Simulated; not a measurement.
**How far is PAW off for BiSb?**

```xyz
2
Lattice="0.0178 3.5691 3.5691 3.5691 0.0178 3.5691 3.5870 3.5870 0.0000" Properties=species:S:1:pos:R:3 pbc="T T T"
Bi    0.0000    0.0000    0.0000
Sb    1.7935    1.7935    1.7846
```

Atom numbers follow the list: Bi1, Sb2.

The cell was built from the zincblende type and relaxed in the same program; it needn't be a known or the stable phase. The listed cell was then made from it by scaling, straining or moving an atom.

No spin–orbit coupling, which matters for the heavy atoms here.

All numbers are computed: DFT, PBE, PAW with the program's default frozen-core files, scalar-relativistic; DFT, PBE, all-electron LAPW, scalar-relativistic.

For PAW: a Γ-centred 10×10×10 k mesh, Fermi–Dirac smearing of 0.08 eV, cutoff 420 eV, no spin polarisation. LAPW targets a basis error of 1 meV/atom. The runs share mesh, smearing and spin set-up. Plane-wave (PAW) pressures include the program's estimate of the Pulay term.

Stress and pressure are positive in compression.

The change that made this cell: xy engineering shear strain of +1 %.

PAW results:

```tsv
quantity	PAW
pressure (GPa)	0.05
force on Bi1, z (eV/Å)	0.065
force on Sb2, z (eV/Å)	-0.065
```

(1) What does LAPW (all electrons) give for the same quantities?

## Answers

(1) 
```
              quantity    LAPW
        pressure (GPa)    0.06
force on Bi1, z (eV/Å)   0.066
force on Sb2, z (eV/Å)  -0.066
```

Time and hardware: of two timed runs behind this (inputs of 2 atoms), the shorter needed 36 s of wall time and the longer 2.1 min, on one thread (processor not recorded). The program was a development build.
